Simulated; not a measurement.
Computed with DFT PBE, scalar-relativistic, plane waves, PAW. Cutoff 420 eV, Γ-centred meshes of about 0.25 Å⁻¹ or finer for metals and 0.3 Å⁻¹ for insulators (2π included), Gaussian smearing. No spin polarisation.

Structures of La₅N, relaxed with PBE:

A.

Space group P-3m1 (No. 164). a = 3.734 Å, b = 3.734 Å, c = 31.097 Å, α = 90.00°, β = 90.00°, γ = 120.00°
| atom | site | symmetry | x | y | z |
| --- | --- | --- | --- | --- | --- |
| La | 1a | -3m. | 0.0000 | 0.0000 | 0.0000 |
| La | 2d | 3m. | 0.6667 | 0.3333 | 0.9064 |
| La | 2c | 3m. | 0.0000 | 0.0000 | 0.6956 |
| La | 2d | 3m. | 0.6667 | 0.3333 | 0.5964 |
| La | 1b | -3m. | 0.0000 | 0.0000 | 0.5000 |
| La | 2d | 3m. | 0.6667 | 0.3333 | 0.2105 |
| N | 2d | 3m. | 0.6667 | 0.3333 | 0.0534 |

B.

Space group I4/m (No. 87). a = 8.513 Å, b = 8.513 Å, c = 5.302 Å, α = 90.00°, β = 90.00°, γ = 90.00°
```csv
atom,site,symmetry,x,y,z
La,8h,m..,0.9091,0.2775,0.0000
La,2b,4/m..,0.0000,0.0000,0.5000
N,2a,4/m..,0.0000,0.0000,0.0000
```

With PBE the energies per atom relative to A are: B +15 meV.

**Question.** Does r2SCAN, as single points on these cells at 500 eV, keep the order?

**Answer.** The order stays A < B.

```csv
cell,group,"coarse PBE screen (meV/atom, to 10)","PBE, fine mesh (meV/atom)",r2SCAN at the PBE cell (meV/atom),r2SCAN pressure (GPa),gap PBE (eV),gap r2SCAN (eV)
A,P-3m1,0,0,0,0.0,0.00,0.00
B,I4/m,0,15,23,0.2,0.00,0.00
```

Energies count from A, gaps are read on the mesh, and pressure is positive in compression.

The k mesh leaves some 4 meV/atom of noise in the energy of each metallic cell. With atoms moved at random, A came back. B had no clear such test and can be a saddle point.

Wall time of the runs with 6 to 12 atoms in the input, where recorded: r2SCAN single point (2 runs), 92 s to 1.7 min each; PBE cell relaxation (2 runs), 5.5 to 6.4 min each. They ran on one thread of Intel Xeon Platinum 8259CL (Skylake/Cascade Lake). Launch command: `dft run input.yaml --threads 1 --pin off --max-ram 2560MiB --backend cpu --events-out ev --progress --plain --runs-dir out`. This isn't a like-for-like benchmark. The hosts were shared, and the program was a development build.
